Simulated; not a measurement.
# CuO under changes of volume

One of the cells (12.605 Å³/atom); the others are scaled copies at fixed shape and fractional positions:

```xyz
4
Lattice="3.2880 0.0000 0.0000 -1.6440 2.8475 0.0000 0.0000 0.0000 5.3850" Properties=species:S:1:pos:R:3 pbc="T T T"
Cu    1.6440    0.9492    0.0000
Cu    0.0000    1.8983    2.6925
O     1.6440    0.9492    3.3667
O     0.0000    1.8983    0.6742
```

Measurements of this composition are mostly on another form, of space group No. 15.

- Program: an electronic-structure code
- Functional: PBE
- Potentials or basis: NC
- Cutoff: 1252 eV (not typed: the program's choice for these potentials)
- k mesh: 9 × 9 × 5
- Occupations: fermi-dirac, width 0.05 eV
- Spin: no spin polarisation

| volume (Å³/atom) | energy over the lowest point (meV/atom) | pressure (GPa) | largest force (eV/Å) |
| --- | --- | --- | --- |
| 11.848 | 0.00 | -2.5 | 0.102 |
| 12.100 | 6.08 | -5.0 | 0.092 |
| 12.352 | 15.86 | -7.2 | 0.083 |
| 12.605 | 28.90 | -9.2 | 0.075 |
| 12.857 | 44.82 | -10.9 | 0.067 |
| 13.109 | ? | ? | ? |
| 13.361 | 83.98 | -13.7 | 0.053 |

**Question.** What does the run at 13.109 Å³/atom give?

**Answer.** Energy over the lowest point 63.28 meV/atom; pressure -12.4 GPa; largest force 0.060 eV/Å.

Worked out: A Birch-Murnaghan fit of order 3 (a polynomial in V^(-2/3)) to the other rows has its minimum at 11.61 Å³/atom, just outside them, with B0 = V·E''(V) = 136 GPa and B' = 4.6 at fixed shape and positions, which overstates the stiffness. It gives 63.27 meV/atom at 13.109 Å³/atom, against the run's 63.28, and -dE/dV = -12.5 GPa, against -12.4.

Energies are extrapolated to zero smearing.

Caveats: the run has no spin polarisation.

Cost: 7 timed runs behind this (PBE single point; inputs of 4 atoms) took 6.7 to 9.8 s of wall time each (median 7 s), on 2 threads of Arm Neoverse V2. Launch command: `dft run input.yaml --threads 2 --pin off --max-ram 5632MiB --backend cpu --events-out ev --progress --plain --runs-dir out`. The hosts were shared with other jobs. The program was a development build.
